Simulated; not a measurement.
Below is a relaxed structure of Ga4AsN3. The cell was found from a structure generator's guess, not taken from experiment.

Computed with DFT PBE, scalar-relativistic, plane waves, PAW. Cutoff 420 eV, Γ-centred mesh, Gaussian smearing, no spin polarisation.

```xyz
8
Lattice="4.6493 0.0000 0.0000 0.0000 4.6493 0.0000 0.0000 0.0000 4.6493" Properties=species:S:1:pos:R:3 pbc="T T T"
Ga    0.0000    2.3246    0.0000
Ga    2.3246    2.3246    2.3246
Ga    0.0000    0.0000    2.3246
Ga    2.3246    0.0000    0.0000
As    0.0000    0.0000    0.0000
N     2.3246    0.0000    2.3246
N     2.3246    2.3246    0.0000
N     0.0000    2.3246    2.3246
```

The zero of energy is the elements' standard structures at the same level (N₂ as a molecule); no fitted shifts are applied.

Q: What space group does it have?

A: Pm-3m (No. 221), with As and N ordered on rock salt sites. Conventional cell: a = 4.649 Å. Ga on a site of symmetry 4/mmm has 2 As at 2.32 Å and 4 N at 2.32 Å; Ga on a site of symmetry m-3m is surrounded by 6 N at 2.32 Å; As is surrounded by 6 Ga at 2.32 Å; around N lie 6 Ga at 2.32 Å.

Q: How far does it lie from the elements in energy?

A: +0.53 eV/atom. A positive value: parting into the elements would lower its energy.

Q: Is it a metal?

A: Yes, bands cross the Fermi level on the 8×8×8 mesh.

The last run used an 8×8×8 mesh for its 8-atom cell and Gaussian smearing of 0.10 eV. The reference form of As is held partly by dispersion forces, which this level lacks. Symmetry constrained the relaxation, so the result can be a saddle point. Another cell of Ga4AsN3 relaxed alike, in P-4m2, lies 0.73 eV/atom lower, so this cell isn't the stable form at this level.

Wall time of the runs with 8 atoms in the input, where recorded: PBE single point, 9.7 s; PBE cell relaxation (3 runs), 65 s to 5.3 min each. They ran on one thread of Intel Xeon at 2.5 GHz (Skylake/Cascade Lake). Launch command: `dft run input.yaml --threads 1 --pin off --max-ram 2560MiB --backend cpu --events-out ev --progress --plain --runs-dir out`. The times give a sense of scale, and aren't a controlled comparison. The hosts were shared, and the program was a development build.
